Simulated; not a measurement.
Level of theory: DFT PBE, scalar-relativistic, plane waves, PAW. All cells share a 420 eV cutoff and Γ-centred k meshes spaced at most about 0.3 Å⁻¹ (about 0.25 or finer for metals, 2π included). No spin polarisation.

These are static total energies at zero pressure.

Two relaxed structures of In2BAs3:

1.

```
In B As
1.0
     3.23218    0.00000    0.00000
     0.00000    3.23218    0.00000
     0.00000    0.00000   12.31845
In B As
2 1 3
Direct
  0.50000 0.00000 0.78646
  0.00000 0.50000 0.21354
  0.50000 0.50000 0.00000
  0.50000 0.00000 0.44770
  0.00000 0.50000 0.55230
  0.00000 0.00000 0.00000
```

2.

```
In B As
1.0
     2.51799   -6.33237    0.00000
     2.51799    6.33237    0.00000
     0.00000    0.00000    4.95546
In B As
2 1 3
Direct
  0.81785 0.18215 0.00000
  0.18215 0.81785 0.00000
  0.00000 0.00000 0.00000
  0.00000 0.00000 0.50000
  0.50000 0.50000 0.50000
  0.50000 0.50000 0.00000
```

Question: Which form is favoured at zero pressure, and by what margin per atom?

Answer: Cell 1 is lower, by 160 meV/atom. Cell 1 has space group P-4m2 (No. 115), 21.4 Å³/atom and no gap on its mesh; cell 2 has space group Cmmm (No. 65), 26.3 Å³/atom and no gap. The shortest distance is 2.29 Å (B–As) in cell 1 and 2.31 Å (In–B) in cell 2. Cell 2 holds As–As nets (shortest 2.48 Å); in cell 1 the shortest As–As distance is 2.62 Å, near bonding range too. The denser one is the lower, and pressure would at first widen the difference. Even the lower one lies +0.45 eV/atom against the reference forms of the elements (uncorrected), so neither is stable at this level. In cell 1, around In lie 2 As at 3.09 Å, 2 B at 3.09 Å, 4 In at 3.23 Å and 4 As at 3.68 Å; B has 4 As at 2.29 Å and 4 In at 3.09 Å; As on a site of symmetry 2mm has 4 As at 2.62 Å; 1 more site not described. In cell 2, around In lies 1 B at 2.31 Å; around B lie 2 In at 2.31 Å and 4 As at 2.48–2.52 Å; As on its first site has 2 B at 2.48 Å and 2 As at 2.52 Å; 2 more sites not described. Both come from invented guesses.

Weakly bound directions are ill-defined at this level, which has no dispersion term (P-4m2), and this can change margins and order among such cells. Cells relaxed within their symmetry can be saddle points.
